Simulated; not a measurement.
## YSe, settings compared

Input:

```yaml
crystal:
  lattice:
    - [-0.057614, 2.88915938, 2.85293376]
    - [2.77981582, 0.03444318, 2.76087658]
    - [2.78721367, 2.80450104, 0.02704434]
  atoms:
    - { symbol: "Y", position: [0.512522, 0.479895, 0.510174] }
    - { symbol: Se, position: [0.021924, 0.999636, 0.984508] }
kpoints:
  mp_grid: { grid: [5, 6, 6], shift: [0.5, 0.5, 0.5] }
magnetization:
  spin_polarized: false
scf:
  occupations: { method: fermi_dirac }
hamiltonian:
  pseudopotentials: { kind: paw }
  xc: r2scan
basis:
  ecutwfc: 500
output:
  forces: true
  stress: true
  eigenvalues: true
```

Run with:

```bash
dft run input.yaml --threads 1 --pin off --max-ram 2560MiB --backend cpu --events-out ev --progress --plain --runs-dir out
```

Origin of the cell: a known structure type with other elements, at an estimated volume, so it need not be a known compound.

The smearing width isn't typed, so it takes its default of 0.1 eV.

Output of this run (shortened):

```
SCF iter   1: F=—  HF=-9341.707758 eV  Δρ=6.01e-3  dr2=2.53e-2  dr2_τ=1.27e-2
SCF iter   2: F=—  HF=-9341.771474 eV  Δρ=4.19e-3  dr2=1.23e-2  dr2_τ=1.29e-4
SCF iter   3: F=—  HF=-9341.769191 eV  Δρ=1.11e-3  dr2=8.61e-4  dr2_τ=4.49e-5
SCF iter   4: F=—  HF=-9341.769153 eV  Δρ=5.32e-4  dr2=5.89e-5  dr2_τ=4.33e-6
SCF iter   5: F=—  HF=-9341.769179 eV  Δρ=1.43e-4  dr2=1.24e-5  dr2_τ=3.84e-7
SCF iter   6: F=—  HF=-9341.769184 eV  Δρ=4.15e-5  dr2=1.06e-6  dr2_τ=1.43e-8
SCF iter   7: F=-9341.769185 eV  HF=-9341.769185 eV  Δρ=8.92e-6  dr2=5.37e-8  dr2_τ=5.07e-10
SCF 1 converged in 7 iterations: F = -9341.769185 eV  dr2 = 5.37e-8
SCF converged after 7 iterations
Free energy (F): -9341.769185 eV
Harris-Foulkes:  -9341.769185 eV  (|F-HF|=4.46e-8)
Internal energy: -9341.731751 eV  (E = F + TS)
E sigma→0 (E₀):  -9341.750468 eV
Entropy (-TS):   -0.037434 eV (-18.717 meV/atom)
Fermi energy:    13.869477 eV
--- Per-component energies (eV) ---
  E_band       = -428.841012
  E_kinetic    = 430.877434
  E_local      = -2811.826765  (includes V_loc(G=0)·N_el)
  E_nonlocal   = -546.256470
  E_hartree    = 1327.983801
  E_xc         = -270.246312
  E_vxc        = -332.857999  (∫ρ·V_xc dr)
  E_paw        = -4766.394227  (= ΣΔE_a)
  E_vpaw       = 158.093963  (= ΣTr[D̂ρ^β])
  E_aug_tail   = -0.000205  (compensation charges beyond the density's cutoff)
  E_vtau       = 17.165514  (kinetic-family band-sum trace: ∫τ·v_τ [+ j·A + Jᵃ·Aᵃ] dr)
  E_ewald      = -2703.950283
  E_core_change = -1.918724  (= ΣΔE_core)
  E_smearing   = -0.037434  (= −TS)
  Σ components = -9341.769185   (vs F -9341.769185, Δ=0.00e0)
--- Forces (eV/Å), atoms counted from 1 ---
  atom   1  Y     -0.144506    -0.332564     0.739909
  atom   2  Se     0.144507     0.332556    -0.739905
  max |Σ_I F_I| component: 7.89e-6 eV/Å
--- Stress (GPa, compression-positive) ---
        7.460719       0.381283       0.565218
        0.381283       5.837182      -0.613775
        0.565218      -0.613775       9.775963
  P = ⅓ Tr σ = 7.6913 GPa (76.913 kbar)
```

The same input was run again with these changes:

1. `scf.convergence.dr2_threshold` default → 1.0e-08
2. `hamiltonian.xc` r2scan → lda; `scf.eigensolver.kind` default → davidson
3. `hamiltonian.pseudopotentials` { kind: paw } → { kind: nc }; `scf.occupations.method` fermi_dirac → cold; `scf.occupations.width` default → 0.15
4. `crystal.lattice` scaled; `scf.max_iter` default → 50

```
 run        end  SCF iterations  P (GPa)  max force component (eV/Å)  moment (μB)  ΔE(σ→0) (meV/atom)
base  converged               7     7.69                       0.740            –                   0
   1  converged               8     7.69                       0.740            –                0.00
   2  converged               6     1.55                       0.672            –                   –
   3  converged               8     2.84                       0.721            –                   –
   4  converged               8   290.57                       3.145            –                   –
```

Energies are compared only where functional, datasets, charge and starting cell are the same.

Not properties of the system: run 4 (a lattice far too small).

Caveats of the base run: no moments, though an odd count or open d shells may carry them; the k mesh is coarse if the cell is a metal.

Run 3: the cutoff lies below the datasets' advice.

The base run took 29 s on 1 thread of AMD EPYC 7R43 64-Core Processor (Zen 3), with other jobs on the host, peak memory 0.56 GiB, from the program's own first density.
